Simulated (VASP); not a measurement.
# SrZrO3 in VASP: one cell, several levels of theory, part 3 of 3

VASP 6.6.1, plane waves, PAW.

## Step 6: Single point with PBE+SOC

Contents of INCAR:

```
ENCUT = 520.000000
SIGMA = 0.010000
EDIFF = 1.00e-07
GGA = PE
PREC = Accurate
IBRION = -1
ISIF = 2
ISMEAR = 0
NBANDS = 52
NELM = 120
NSW = 0
LASPH = .TRUE.
LCHARG = .FALSE.
LWAVE = .FALSE.
LSORBIT = .TRUE.
GGA_COMPAT = .FALSE.
LREAL = .FALSE.
MAGMOM = 0.0 0.0 0.0 0.0 0.0 0.0 0.0 0.0 0.0 0.0 0.0 0.0 0.0 0.0 0.0
```

Contents of KPOINTS:

```
KPOINTS created by Atomic Simulation Environment
0
Gamma
6 6 6
0 0 0
```

Contents of KPOINTS_OPT:

```
special points
4
Reciprocal
0.0000000000 0.0000000000 0.0000000000 1
0.0000000000 0.5000000000 0.0000000000 1
0.5000000000 0.5000000000 0.0000000000 1
0.5000000000 0.5000000000 0.5000000000 1
```

Contents of POSCAR:

```
Sr Zr O
 1.0000000000000000
     4.1476675935041571    0.0000000000000000    0.0000000000000000
     0.0000000000000000    4.1476675935041571    0.0000000000000000
     0.0000000000000000    0.0000000000000000    4.1476675935041571
 Sr  Zr  O
   1   1   3
Cartesian
 -0.0000000000000000  0.0000000000000000  0.0000000000000000
  2.0738337967520790  2.0738337967520790  2.0738337967520790
  2.0738337967520790  2.0738337967520790  0.0000000000000000
  2.0738337967520790  0.0000000000000000  2.0738337967520790
  0.0000000000000000  2.0738337967520790  2.0738337967520790
```

The run is started by

```console
$ mpirun -np 1 vasp_ncl
```

Standard output, without the iteration lines:

```text
POSCAR found type information on POSCAR SrZrO
 POSCAR found :  3 types and       5 ions
 LDA part: xc-table for (Slater+PW92), standard interpolation
 POSCAR, INCAR and KPOINTS ok, starting setup
 FFT: planning ... GRIDC
 FFT: planning ... GRID_SOFT
 FFT: planning ... GRID
 WAVECAR not read
 entering main loop
 Start KPOINTS_OPT (optional k-point list driver)
k-point batch [1-4\4]
```

OSZICAR:

```text
N       E                     dE             d eps       ncg     rms          rms(c)
DAV:   1     0.332421763754E+03    0.33242E+03   -0.21871E+04  2080   0.153E+03
DAV:   2    -0.224023356512E+02   -0.35482E+03   -0.34205E+03  2608   0.396E+02
DAV:   3    -0.473929859678E+02   -0.24991E+02   -0.24855E+02  2876   0.981E+01
DAV:   4    -0.488469918800E+02   -0.14540E+01   -0.14521E+01  3204   0.187E+01
DAV:   5    -0.489082160032E+02   -0.61224E-01   -0.61215E-01  2776   0.290E+00    0.334E+01
DAV:   6    -0.414690339852E+02    0.74392E+01   -0.37368E+01  2552   0.393E+01    0.180E+01
DAV:   7    -0.415025166655E+02   -0.33483E-01   -0.31183E+00  2932   0.100E+01    0.122E+01
DAV:   8    -0.414927214045E+02    0.97953E-02   -0.35877E-01  2424   0.438E+00    0.447E+00
DAV:   9    -0.414878321223E+02    0.48893E-02   -0.42101E-02  3024   0.131E+00    0.874E-01
DAV:  10    -0.414865229901E+02    0.13091E-02   -0.17940E-02  2548   0.840E-01    0.462E-01
DAV:  11    -0.414872763675E+02   -0.75338E-03   -0.40966E-03  2768   0.512E-01    0.101E-01
DAV:  12    -0.414872965236E+02   -0.20156E-04   -0.44444E-04  2564   0.159E-01    0.401E-02
DAV:  13    -0.414873255304E+02   -0.29007E-04   -0.86342E-05  2600   0.678E-02    0.172E-02
DAV:  14    -0.414873272865E+02   -0.17561E-05   -0.92042E-06  2652   0.220E-02    0.103E-02
DAV:  15    -0.414873271454E+02    0.14103E-06   -0.87742E-07  2900   0.531E-03    0.635E-03
DAV:  16    -0.414873270457E+02    0.99767E-07   -0.37974E-07  2364   0.486E-03
   1 F= -.41487327E+02 E0= -.41487327E+02  d E =-.912799E-45  mag=     0.0000    -0.0000    -0.0000
       N       E                     dE             ncg
DAV:   1     0.877484692276E+02   -0.36238E+04      416
DAV:   2    -0.122416730069E+04   -0.13119E+04      496
DAV:   3    -0.133162706211E+04   -0.10746E+03      616
DAV:   4    -0.133760027390E+04   -0.59732E+01      608
DAV:   5    -0.133793142810E+04   -0.33115E+00      572
DAV:   6    -0.133793455272E+04   -0.31246E-02      604
DAV:   7    -0.133793463973E+04   -0.87005E-04      568
DAV:   8    -0.133793464221E+04   -0.24882E-05      608
DAV:   9    -0.133793464231E+04   -0.97158E-07      496
```

Parts of OUTCAR:

```text
k-points           NKPTS =     20   k-points in BZ     NKDIM =     20   number of bands    NBANDS=     52

   NELECT =      40.0000    total number of electrons

   dimension x,y,z NGX =    32 NGY =   32 NGZ =   32
   dimension x,y,z NGXF=    64 NGYF=   64 NGZF=   64

  energy-cutoff  :      520.00
  volume of cell :       71.35
      direct lattice vectors                 reciprocal lattice vectors
     4.147667594  0.000000000  0.000000000     0.241099359  0.000000000  0.000000000
     0.000000000  4.147667594  0.000000000     0.000000000  0.241099359  0.000000000
     0.000000000  0.000000000  4.147667594     0.000000000  0.000000000  0.241099359

 k-points in reciprocal lattice and weights: KPOINTS created by Atomic Simulation Env
   0.00000000  0.00000000  0.00000000       0.005
   0.16666667  0.00000000  0.00000000       0.028
   0.33333333  0.00000000  0.00000000       0.028
   0.50000000  0.00000000  0.00000000       0.014
   0.16666667  0.16666667  0.00000000       0.056
   0.33333333  0.16666667  0.00000000       0.111
   0.50000000  0.16666667  0.00000000       0.056
   0.33333333  0.33333333  0.00000000       0.056
[... 12 more k-points ...]

 E-fermi :   3.8671

 k-point     1 :       0.0000    0.0000    0.0000
  band No.  band energies     occupation
      1     -43.1065      1.00000
      2     -43.1065      1.00000
      3     -29.7276      1.00000
      4     -29.7276      1.00000
      5     -22.4308      1.00000
      6     -22.4308      1.00000
      7     -20.7593      1.00000
      8     -20.7593      1.00000
      9     -20.7593      1.00000
     10     -20.7593      1.00000
     11     -12.8250      1.00000
     12     -12.8250      1.00000
     13     -12.4396      1.00000
     14     -12.4396      1.00000
     15     -12.4314      1.00000
     16     -12.4314      1.00000
     17     -12.4314      1.00000
     18     -12.4314      1.00000
     19     -11.3119      1.00000
     20     -11.3119      1.00000
     21     -11.3119      1.00000
     22     -11.3119      1.00000
     23       1.8506      1.00000
     24       1.8506      1.00000
     25       2.0327      1.00000
     26       2.0327      1.00000
     27       2.0327      1.00000
     28       2.0327      1.00000
     29       2.7621      1.00000
     30       2.7621      1.00000
     31       2.7621      1.00000
     32       2.7621      1.00000
     33       2.7776      1.00000
     34       2.7776      1.00000
     35       3.3903      1.00000
     36       3.3903      1.00000
     37       3.5138      1.00000
     38       3.5138      1.00000
     39       3.5138      1.00000
     40       3.5138      1.00000
     41       7.0884      0.00000
     42       7.0884      0.00000
     43       7.0884      0.00000
     44       7.0884      0.00000
     45       7.1603      0.00000
     46       7.1603      0.00000
     47       8.3476      0.00000
     48       8.3476      0.00000
     49       8.7381      0.00000
     50       8.7381      0.00000
     51       8.7381      0.00000
     52       8.7381      0.00000

[... the tables of k-points 2 to 20 left out ...]

  Total        1.4003777      1.4003777      1.4003777     -0.0000000     -0.0000000      0.0000000
  in kB       31.4444453     31.4444453     31.4444453     -0.0000000     -0.0000000      0.0000000
  external PRESSURE =      31.4444453 kB  Pullay stress =       0.0000000 kB

 POSITION                                       TOTAL-FORCE (eV/Angst)
 -----------------------------------------------------------------------------------
      0.00000      0.00000      0.00000         0.000000      0.000000      0.000000
      2.07383      2.07383      2.07383         0.000000      0.000000      0.000000
      2.07383      2.07383      0.00000         0.000000      0.000000      0.000000
      2.07383      0.00000      2.07383         0.000000      0.000000      0.000000
      0.00000      2.07383      2.07383         0.000000      0.000000      0.000000
 -----------------------------------------------------------------------------------
    total drift:                                0.000000     -0.000000     -0.000000

  FREE ENERGIE OF THE ION-ELECTRON SYSTEM (eV)
  ---------------------------------------------------
  free  energy   TOTEN  =       -41.4873270457 eV

  energy  without entropy=      -41.4873270457  energy(sigma->0) =      -41.48732705
```

Wall time 3.3 min (1 MPI rank of Intel Xeon Platinum 8488C, shared host); peak memory 0.4 GiB.

The levels at the points of KPOINTS_OPT are read from vasprun.xml.

Levels at the named points, in eV from the top of band v (v: the last filled band by count, c: the next):

```tsv
point	v−2	v	c	c+2
Γ	-0.26	-0.26	3.32	3.32
X	-0.49	-0.39	3.78	5.84
M	-0.74	-0.08	5.84	5.89
R	0.00	0.00	6.09	6.09
```

PBE+SOC gives an indirect gap of 3.32 eV, from R to Γ; the least direct gap is 3.57 eV. The pressure is 3.14 GPa; the forces vanish within 0.01 eV/Å.

## Step 7: What came out

What follows sums up all 3 parts.

```
  level  gap (eV)  pressure (GPa)
    PBE      3.35            3.13
 r2SCAN      3.88            0.34
    LDA      3.22           -5.54
 PBEsol      3.26           -1.65
PBE+SOC      3.32            3.14
```

What this shows: The gap spans 3.22 eV (LDA) to 3.88 eV (r2SCAN). Spin-orbit coupling changes the PBE gap by -0.03 eV. Leaving spin-orbit runs aside: At this one volume the pressure spans -5.5 GPa (LDA) to 3.1 GPa (PBE): PBE wants the largest cell and LDA the smallest.
